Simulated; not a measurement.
# Be2ZnO3 under compression: one row to predict

The structure comes from a proposed guess, relaxed at this level; another structure or a mixture of phases may lie lower.

These are results of DFT PBE, scalar-relativistic, plane waves, PAW, not measurements. Cutoff 420 eV, Γ-centred 6×6×6 mesh (12-atom cell), Gaussian smearing of 0.02 eV, no spin polarisation.

```yaml
crystal:
  lattice:
    - [4.36012, -2.50590, 0.00000]
    - [4.36012, 2.50590, 0.00000]
    - [0.00000, 0.00000, 4.63355]
  atoms:
    - { symbol: Be, position: [0.51373, 0.83389, 0.00494] }
    - { symbol: Be, position: [0.83389, 0.51373, 0.50494] }
    - { symbol: Be, position: [0.16611, 0.48627, 0.00494] }
    - { symbol: Be, position: [0.48627, 0.16611, 0.50494] }
    - { symbol: Zn, position: [0.18000, 0.82000, 0.49559] }
    - { symbol: Zn, position: [0.82000, 0.18000, 0.99559] }
    - { symbol: O, position: [0.54856, 0.83575, 0.36468] }
    - { symbol: O, position: [0.16425, 0.45144, 0.36468] }
    - { symbol: O, position: [0.78386, 0.21614, 0.42947] }
    - { symbol: O, position: [0.83575, 0.54856, 0.86468] }
    - { symbol: O, position: [0.45144, 0.16425, 0.86468] }
    - { symbol: O, position: [0.21614, 0.78386, 0.92947] }
```

The cell was set to several volumes, with shape and atoms relaxed at each where symmetry leaves them free. Pressure is positive in compression, and energies count from the lowest row.

| row | V (Å³/atom) | P (GPa) | ΔE (meV/atom) | gap on mesh (eV) |
| --- | --- | --- | --- | --- |
| 1 | 7.425 | 29.39 | 83.6 | 4.32 |
| 2 | 7.678 | 20.30 | 44.5 | 4.17 |
| 3 | 7.931 | ? | ? | ? |
| 4 | 8.185 | 5.79 | 4.5 | 3.89 |
| 5 | 8.438 | 0.00 | 0.0 | 3.75 |
| 6 | 8.691 | -4.99 | 4.1 | 3.63 |
| 7 | 8.944 | -9.29 | 15.4 | 3.50 |
| 8 | 9.281 | -14.13 | 40.3 | 3.32 |

Question: Find B = −V·ΔP/ΔV from rows 4 and 6 and from rows 1 and 2, and from the two its slope B′ and its value B0 at zero pressure.

Answer: Rows 4 and 6 give −(8.185 + 8.691)/2 × (-4.99 − (5.79))/(8.691 − 8.185) = 179.8 GPa at a mean pressure of 0.40 GPa. Rows 1 and 2 give −(7.425 + 7.678)/2 × (20.30 − (29.39))/(7.678 − 7.425) = 271.3 GPa at a mean pressure of 24.84 GPa. So B′ = (271.3 − 179.8)/(24.84 − (0.40)) = 3.74 and B0 = 179.8 − 3.74 × (0.40) = 178.3 GPa. A third-order Birch–Murnaghan fit to all the energies gives B0 = 178.8 GPa and B′ = 3.9.

Question: Estimate the pressure and energy of row 3.

Answer: From row 5, V0 = 8.438 × (1 + (0.00)/178.3) = 8.438 Å³/atom. Murnaghan's form P = (B0/B′)·[(V0/V)^B′ − 1] gives (178.3/3.74) × [(8.438/7.931)^3.74 − 1] = 12.43 GPa; the computed pressure is 12.50 GPa, so the estimate is off by -0.07 GPa. The work of compression from row 4, with the mean of the two pressures, gives ΔE = 4.5 + (12.43 + 5.79)/2 × (8.185 − 7.931)/160.2 × 1000 = 18.9 meV/atom (1 eV/Å³ = 160.2 GPa); the computed value is 18.8 meV/atom.

Question: Fit the gap against pressure through the other rows and estimate it at the computed pressure of row 3.

Answer: Over the 7 rows the mean pressure is 3.8671 GPa and the mean gap is 3.797 eV. The sums of products of deviations are S_xx = 1516 and S_xy = 33.81, so the slope is 33.81/1516 = 0.0223 (r = 0.99, rms misfit 0.04 eV). At 12.50 GPa the line gives 3.797 + (0.0223) × (12.50 − 3.8671) = 3.99 eV. The computed value is 4.03 eV, so the line is off by -0.04 eV, no more than the largest miss among the fitted rows (0.08 eV).

Kohn–Sham gaps at this level usually fall short of measured ones. All volumes keep the k mesh of the relaxed cell. A later test with randomly moved atoms came back to the same energy, though modes that don't fit the test's cell weren't probed.

Wall-clock times with 12 atoms in the input, where recorded: PBE cell relaxation (2 runs), 36 to 71 s each; PBE fixed-volume relaxation (7 runs), 60 to 74 s each. They ran on one thread of Intel Xeon Platinum 8488C (Sapphire Rapids). Launch command: `dft run input.yaml --threads 1 --pin off --max-ram 2560MiB --backend cpu --events-out ev --progress --plain --runs-dir out`. The times give a sense of scale, and aren't a controlled comparison. The hosts were shared with other jobs. The program was a development build.
